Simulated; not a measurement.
Method: DFT PBE, scalar-relativistic, plane waves, PAW. All cells share a 420 eV cutoff and Γ-centred k meshes spaced about 0.3 Å⁻¹ or finer (0.25 for metals, 2π included). No spin polarisation.

These are static total energies at zero pressure.

Two forms of Zr2H were relaxed alike.

1.

```cif
data_structure
_symmetry_space_group_name_H-M 'I4_1/amd:1'
_symmetry_Int_Tables_number 141
_cell_length_a 4.6493
_cell_length_b 4.6493
_cell_length_c 8.8230
_cell_angle_alpha 90.000
_cell_angle_beta 90.000
_cell_angle_gamma 90.000
_cell_volume 190.72
loop_
_atom_site_label
_atom_site_type_symbol
_atom_site_symmetry_multiplicity
_atom_site_Wyckoff_symbol
_atom_site_fract_x
_atom_site_fract_y
_atom_site_fract_z
_atom_site_occupancy
Zr1 Zr 8 e 0.50000 0.50000 0.24933 1
H1 H 4 a 0.00000 0.00000 0.00000 1
```

2.

```cif
data_structure
_symmetry_space_group_name_H-M 'R-3m:H'
_symmetry_Int_Tables_number 166
_cell_length_a 3.2269
_cell_length_b 3.2269
_cell_length_c 15.8731
_cell_angle_alpha 90.000
_cell_angle_beta 90.000
_cell_angle_gamma 120.000
_cell_volume 143.14
loop_
_atom_site_label
_atom_site_type_symbol
_atom_site_symmetry_multiplicity
_atom_site_Wyckoff_symbol
_atom_site_fract_x
_atom_site_fract_y
_atom_site_fract_z
_atom_site_occupancy
Zr1 Zr 6 c 0.33333 0.66667 0.91467 1
H1 H 3 a 0.00000 0.00000 0.00000 1
```

Question: Which is lower in energy, and by how much?

Answer: Cell 2 is lower, by 10 meV/atom. Cell 1 has the anti-anatase type, space group I4_1/amd (No. 141), 15.9 Å³/atom and no gap on its mesh; cell 2 has the anti-cadmium chloride type, space group R-3m (No. 166), 15.9 Å³/atom and no gap. In cell 1, Zr is surrounded by 3 H at 2.21–2.32 Å and 12 Zr at 3.20–3.29 Å; around H lie 6 Zr at 2.21–2.32 Å. In cell 2, Zr has 3 H at 2.30 Å and 12 Zr at 3.18–3.29 Å; H has 6 Zr at 2.30 Å. Both come from trial cells of a structure search, whose lowest cell (cuprite type, Pn-3m, 16.7 Å³/atom) lies 56 meV/atom below the lower of the two.

For metals, differences of a few meV/atom aren't resolved. With hydrogen, zero-point motion can shift such differences by 10 meV/atom or more. Trial moments fell under 0.15 μB along the way in I4_1/amd and R-3m; another start might hold them. With atoms moved at random, cell 1 ended within 5 meV/atom of its own energy, in a cell of lower symmetry. With atoms moved at random, cell 2 came back. Some structure types and database cells were kept out of the candidates from the start, so a known form may be missing.

Wall time of the runs with 3 to 6 atoms in the input, where recorded: PBE single point (2 runs), 4 to 12 s each; PBE cell relaxation (3 runs), 13 to 56 s each. They ran on one thread of Intel Xeon 6975P-C (Granite Rapids). Launch command: `dft run input.yaml --threads 1 --pin off --max-ram 2560MiB --backend cpu --events-out ev --progress --plain --runs-dir out`. The times give a sense of scale, and aren't a controlled comparison. The hosts were shared, and the program was a development build.
